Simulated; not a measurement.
A 12-atom cell of CaMg₃F₈ built on the fluorite structure (relaxed group Cmmm) was relaxed with 3 functionals, cell and atoms free, the symmetry of the start kept (meshes: PBE 4×4×6, r2SCAN 4×4×6, PBEsol 4×4×6). These are computed values for a spin-unpolarised cell that may be hypothetical; none is a measurement.

The PBE result:
```
Mg F Ca
1.0
     3.60711   -5.15197    0.00000
     3.60711    5.15197    0.00000
     0.00000    0.00000    3.64330
Mg F Ca
3 8 1
Direct
  0.00000 0.50000 0.00000
  0.00000 0.00000 0.50000
  0.50000 0.00000 0.00000
  0.36651 0.10849 0.50000
  0.10849 0.36651 0.50000
  0.87898 0.12102 0.00000
  0.63783 0.36217 0.00000
  0.36217 0.63783 0.00000
  0.12102 0.87898 0.00000
  0.89151 0.63349 0.50000
  0.63349 0.89151 0.50000
  0.50000 0.50000 0.50000
```

The symmetry is Cmmm (No. 65, orthorhombic); a = 7.214 Å, b = 10.304 Å, c = 3.643 Å in the conventional setting, 11.28 Å³ an atom. Mg is surrounded by 8 F at 2.14–2.24 Å; F is surrounded by 3 Mg at 2.17–2.21 Å and 1 Ca at 2.31 Å; Ca is surrounded by 8 F at 2.31 Å; F is surrounded by 4 Mg at 2.21–2.24 Å; F is surrounded by 2 Mg at 2.14 Å and 2 Ca at 2.31 Å; Mg is surrounded by 8 F at 2.17–2.21 Å.

Problem. What lattice does r2SCAN give?

Solution. a = 7.112 Å, b = 10.160 Å, c = 3.588 Å; the volume differs by -4.3 % from PBE's. Mg is surrounded by 8 F at 2.11–2.21 Å; F is surrounded by 3 Mg at 2.14–2.18 Å and 1 Ca at 2.29 Å; Ca is surrounded by 8 F at 2.28–2.29 Å (further sites aren't listed).

Problem. How does the cell change with PBEsol?

Solution. a = 7.122 Å, b = 10.167 Å, c = 3.593 Å; the volume differs by -3.9 % from PBE's. Mg has 8 F at 2.12–2.21 Å; F has 3 Mg at 2.14–2.18 Å and 1 Ca at 2.28 Å; Ca has 8 F at 2.28 Å (further sites aren't listed).

Problem. Held at the r2SCAN cell, what mean stress does PBE find, and does its sign point to its own minimum?

Solution. Yes. PBE +4.60 GPa, and its relaxed volume is +4.5 % from r2SCAN's. Compression counts positive, so a positive stress asks for a larger cell.

Wall times with 12 atoms in the input: PBEsol relaxation, 6.2 s; PBE band structure, 12 s; PBE relaxation, 16 s; r2SCAN relaxation, 21 s. They ran on one NVIDIA H100 GPU, with 2 threads of AMD EPYC 7R13 (Zen 3). The times give a sense of scale, and aren't a controlled comparison. The hosts were shared, and the program was a development build.
